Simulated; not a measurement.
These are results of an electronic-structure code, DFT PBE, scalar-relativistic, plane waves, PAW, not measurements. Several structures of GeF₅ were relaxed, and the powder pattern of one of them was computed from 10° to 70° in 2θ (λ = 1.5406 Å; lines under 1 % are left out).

Cu Kα1 powder pattern (kinematic, no thermal factors).
| 2θ (°) | relative intensity |
| --- | --- |
| 21.62 | 100 |
| 29.40 | 64 |
| 32.06 | 90 |
| 34.45 | 1 |
| 39.00 | 1 |
| 44.05 | 88 |
| 47.77 | 62 |
| 50.40 | 3 |
| 51.34 | 21 |
| 55.52 | 21 |
| 57.15 | 16 |
| 61.00 | 16 |
| 62.48 | 21 |
| 67.05 | 27 |
| 68.47 | 19 |

Question: Which structure gives it?
1. Space group R-3m (No. 166), trigonal, a = 5.579 Å, c = 7.804 Å. Ge is surrounded by 6 F at 2.07 Å; around F on a site of symmetry 2/m lie 2 Ge at 2.07 Å; F on a site of symmetry 3m is surrounded by 1 F at 1.42 Å.
2. Space group Cmmm (No. 65), orthorhombic, a = 3.327 Å, b = 11.320 Å, c = 3.893 Å. Ge has 4 F at 2.06 Å, 4 F at 2.32 Å and 4 F at 2.56 Å; around F on a site of symmetry m2m lie 2 Ge at 2.06 Å, 3 F at 2.29–2.42 Å and 4 F at 2.56 Å; around F on a site of symmetry mmm lie 4 F at 2.09 Å, 4 F at 2.29 Å and 4 Ge at 2.56 Å (long against covalent radii, as for large ions); 1 more site not described.
3. Space group P-62m (No. 189), hexagonal, a = 5.851 Å, c = 2.671 Å. Ge is surrounded by 6 F at 1.91 Å; around F on a site of symmetry m2m lie 2 Ge at 1.91 Å, 2 F at 2.35 Å and 6 F at 2.66–2.67 Å; around F on a site of symmetry -6 lie 8 F at 2.66–2.67 Å (long against covalent radii, as for large ions).

Answer: 1. Its strongest line, at 2θ = 21.62°, has d = λ/(2 sin θ) = 4.108 Å and is the (1 0 1) reflection of the conventional R-3m cell with a = 5.579 Å, c = 7.804 Å. The others have their strongest lines at 15.6° (2); 17.5° (3).

The cells needn't be stable.
